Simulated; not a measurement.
# Trial structures of Sc₅Te: starts and ends

All numbers below come from DFT PBE, scalar-relativistic, plane waves, PAW. All cells share a 420 eV cutoff and Γ-centred k meshes spaced at most about 0.3 Å⁻¹ (about 0.25 or finer for metals, 2π included). Collinear spin in cells that started with moments and kept them past the coarse steps, no spin elsewhere.

Each guess was relaxed in cell and atoms at zero pressure, within the symmetry of its start. Temperature and zero-point effects are left out. Coordination counts Sc atoms around Te (those within 1.25 times the shortest such distance or 1.15 times the sum of covalent radii, 1.27 where that leaves under three; a plus sign parts nearer from farther groups).

```tsv
guess	made from	start group	V start (Å³/atom)	end group	V end (Å³/atom)	coordination at the end	gap on mesh (eV)	largest moment (μB)	E over the lowest end (meV/atom)
1	YZn5 type	P6/mmm	22.2	P6/mmm (CaCu5)	27.5	Te 6+12	0	0.6	680
2	Mg5Pb type	P-62m	25.6	?	?	?	?	?	?
3	Ca5Mg type	P-6m2	28.2	P-6m2	25.5	Te 6	0	-	99
4	Hf5Pb type	P4/mmm	22.4	P4/mmm	24.0	Te 10	0	-	0
```

Guess 2 as it starts:

```xyz
6
Lattice="5.8049 0.0000 0.0000 -2.9024 5.0272 0.0000 0.0000 0.0000 5.2563" Properties=species:S:1:pos:R:3 pbc="T T T"
Sc   -1.9060    3.3012    0.0000
Sc    0.0000    3.3515    2.6282
Sc    3.8119    0.0000    0.0000
Sc    2.9024    1.6757    2.6282
Sc    0.9965    1.7260    0.0000
Te    0.0000    0.0000    2.6282
```

Task: Fill in the missing row: what does this guess relax into, and where does it rank?

Result: It ends in Sc and Te ordered on hcp sites, space group P-62m (No. 189), with a = 5.668 Å, c = 5.048 Å, 23.4 Å³/atom and no gap, without spin. It lies 32 meV/atom over the lowest end, above guess 4 and below guess 3. Counting Sc atoms around Te, this end has Te 12 and the lowest (guess 4) has Te 10.

```
Sc Te
1.0
     5.66755    0.00000    0.00000
    -2.83378    4.90824    0.00000
     0.00000    0.00000    5.04805
Sc Te
5 1
Direct
  0.00000 0.68292 0.00000
  0.33333 0.66667 0.50000
  0.68292 0.00000 0.00000
  0.66667 0.33333 0.50000
  0.31708 0.31708 0.00000
  0.00000 0.00000 0.50000
```

Energies over the elements count from the elements' standard structures at the same level, with no fitted energy shifts.

Task: Is the lowest end bound against the elements?

Result: Yes: its formation energy is −0.34 eV/atom. It lies below the elements, which doesn't yet make it stable against other compounds or structures.

These runs have no spin–orbit coupling, which can matter for Te. A magnetic state wasn't ruled out in cells without spin, among them P4/mmm, P-6m2. The reference form of Te is held partly by dispersion forces, which this level lacks. Another magnetic order may lie lower. Cells relaxed within their symmetry can be saddle points. A lower structure may well exist outside this small set. Some structure types and database cells were kept out of the candidates from the start, so a known form may be missing.

Cost: 4 of the runs behind this (PBE cell relaxation; inputs of 6 atoms) took 2.3 to 5 min of wall time each, on one thread of Arm Neoverse V1. Launch command: `dft run input.yaml --threads 1 --pin off --max-ram 2560MiB --backend cpu --events-out ev --progress --plain --runs-dir out`. The hosts were shared with other jobs. The program was a development build.
